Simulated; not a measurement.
The base level is the program, DFT PBE, scalar-relativistic, plane waves, PAW. All cells share a 420 eV cutoff and Γ-centred k meshes spaced about 0.3 Å⁻¹ or finer (0.25 for metals, 2π included). No spin polarisation.

Structures of YRu2Rh4, relaxed with PBE:

A.

```
Y Ru Rh
1.0
    -3.31230    3.31230    2.54735
     3.31230   -3.31230    2.54735
     3.31230    3.31230   -2.54735
Y Ru Rh
1 2 4
Direct
  0.00000 0.00000 0.00000
  0.75000 0.25000 0.50000
  0.25000 0.75000 0.50000
  0.30107 0.30107 0.60214
  0.69893 0.69893 0.39786
  0.30107 0.69893 0.00000
  0.69893 0.30107 0.00000
```

B.

```
Y Ru Rh
1.0
     2.79385    0.00000    0.00000
    -1.39693    2.41955    0.00000
     0.00000    0.00000   15.82827
Y Ru Rh
1 2 4
Direct
  0.00000 0.00000 0.50000
  0.00000 0.00000 0.20408
  0.00000 0.00000 0.79592
  0.66667 0.33333 0.33831
  0.33333 0.66667 0.66169
  0.33333 0.66667 0.92798
  0.66667 0.33333 0.07202
```

With PBE the energies per atom relative to A are: B +347 meV.

Question: What do the differences become with r2SCAN (500 eV) at these PBE geometries?

Answer: The order stays A < B.

```csv
cell,group,"coarse PBE screen (meV/atom, to 10)","PBE, fine mesh (meV/atom)",r2SCAN at the PBE cell (meV/atom),r2SCAN pressure (GPa),gap PBE (eV),gap r2SCAN (eV)
A,I4/mmm,0,0,0,-4.4,0.00,0.00
B,P-3m1,360,347,385,-4.9,0.00,0.00
```

Energies count from A, gaps are read on the mesh, and pressure is positive in compression.

Trial moments fell under 0.15 μB along the way in I4/mmm and P-3m1; another start might hold them. With atoms moved at random, A came back. B had no clear such test and can be a saddle point.

Wall-clock times, where recorded: PBE single point (2 runs, 7 atoms), 11 to 15 s each on one thread; r2SCAN single point (2 runs, 7 atoms), 17 to 28 s each on one thread; PBE cell relaxation (2 runs, 7 atoms), 60 to 66 s each on one thread; PBE phonon run, 15 min on 3 threads. They ran on Intel Xeon 6975P-C (Granite Rapids). This isn't a like-for-like benchmark. The hosts were shared, and the program was a development build.
